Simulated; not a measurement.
**From the elastic tensor of Al3Fe to moduli and sound speeds**

All numbers below come from DFT PBE, scalar-relativistic, plane waves, PAW. Plane waves to 420 eV; Γ-centred k mesh 6×6×6; Gaussian smearing of 0.01 eV. No spin polarisation.

Space group P4_2/mnm (No. 136), tetragonal, a = 6.278 Å, c = 6.348 Å. Around Al on a site of symmetry 2/m lie 2 Fe at 2.38 Å; around Al on a site of symmetry m lie 3 Fe at 2.37–2.46 Å; Fe is surrounded by 8 Al at 2.37–2.46 Å and 1 Fe at 2.75 Å.

The structure comes from a proposed guess, relaxed at this level; another structure or a mixture of phases may lie lower.

Relaxed-ion constants (GPa, on the Cartesian axes of the calculation):
```
217.0  57.5  81.7   0.0   0.0   0.0
 57.5 217.0  81.7   0.0   0.0   0.0
 81.7  81.7 133.7   0.0   0.0   0.0
  0.0   0.0   0.0  95.4   0.0   0.0
  0.0   0.0   0.0   0.0  95.4   0.0
  0.0   0.0   0.0   0.0   0.0  91.5
```

Density 3.632 g/cm³; 16 atoms in 250.17 Å³.

With S = C⁻¹: B_V = (C11+C22+C33+2(C12+C13+C23))/9, G_V = (C11+C22+C33−C12−C13−C23+3(C44+C55+C66))/15, 1/B_R = S11+S22+S33+2(S12+S13+S23), 15/G_R = 4(S11+S22+S33−S12−S13−S23)+3(S44+S55+S66); Hill is their mean. Then v_l = √((B+4G/3)/ρ), v_t = √(G/ρ), v_m = [(2/v_t³+1/v_l³)/3]^(−1/3) and Θ = (ħ/k_B)·v_m·(6π²n/V)^(1/3) for n atoms in the volume V; E = 9BG/(3B+G), ν = (3B−2G)/(2(3B+G)) and A^U = 5G_V/G_R + B_V/B_R − 6.

| Item | Value |
| --- | --- |
| Bulk modulus, Voigt / Reuss / Hill | 112.2 / 108.6 / 110.4 GPa |
| Shear modulus, Voigt / Reuss / Hill | 79.6 / 68.3 / 73.9 GPa |
| Young's modulus | 181 GPa |
| Poisson ratio | 0.226 |
| Pugh ratio B/G | 1.49 (under 1.75, the rule of thumb for brittle) |
| Universal anisotropy index | 0.86 |
| Longitudinal and transverse sound speeds | 7585 and 4512 m/s |
| Debye temperature from the mean sound speed | 595 K |

Time and hardware: the PBE elastic-constant run behind this (16 atoms in its input) took 23 min of wall time on one thread of Intel Xeon Gold 6455B (Sapphire Rapids), with a peak memory of 1.3 GiB. Command: `dft run input.yaml --threads 1 --pin off --max-ram 2560MiB --backend cpu --events-out ev --progress --plain --runs-dir out`. The host was shared, and the program was a development build.
